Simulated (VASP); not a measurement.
# SnSe₂: self-consistent run

SnSe₂, P3m1 (no. 156), 3 atoms in the cell. PBE; PAW potentials Sn_d, Se (PBE set).

The cell is changed on purpose: last atom moved by 0.04 Å along z, cell strained by -1.0% along z.

What the run is for: stress.

## Input

INCAR:
```
SYSTEM = SnSe2
GGA = PE ; ISMEAR = 0
SIGMA = 0.03 ; LWAVE = .False.
LCHARG = .False. ; ISIF = 2
PREC = Accurate ; LASPH = .True.
LREAL = .False. ; ALGO = Normal
EDIFF = 1E-8 ; NELM = 120
GGA_COMPAT = .False. ; ENCUT = 620
EFERMI = MIDGAP ; NBANDS = 35
```

KPOINTS:
```
Automatic mesh
0
Gamma
  13 13 7
  0 0 0
```

POSCAR:
```
SnSe2
1.0
    3.8110000000      0.0000000000      0.0000000000
   -1.9055000000      3.3004228138      0.0000000000
    0.0000000000      0.0000000000      6.0746400000
Sn Se
1 2
Direct
    0.0000000000      0.0000000000      0.0000000000
    0.6666666700      0.3333333300      0.7510000000
    0.3333333300      0.6666666700      0.2555189000
```

Commands:
```
cat potpaw_PBE.64/Sn_d/POTCAR potpaw_PBE.64/Se/POTCAR > POTCAR
mpirun -np 1 vasp_std > vasp.out
```

## Result

- Pressure (GPa): 5.64
- Gap on the mesh (eV): 0.633
- Fermi level (eV): 4.690

Levels at the zone centre (eV from the valence top there):

| 1 | 2 | 3 |
|---|---|---|
| -0.434 | 0.000 | 1.021 |

The largest force is 0.905 eV/A.

VASP 6.6.1 took 204 s on 1 core (Intel Xeon 6975P-C (Granite Rapids)), a shared host.
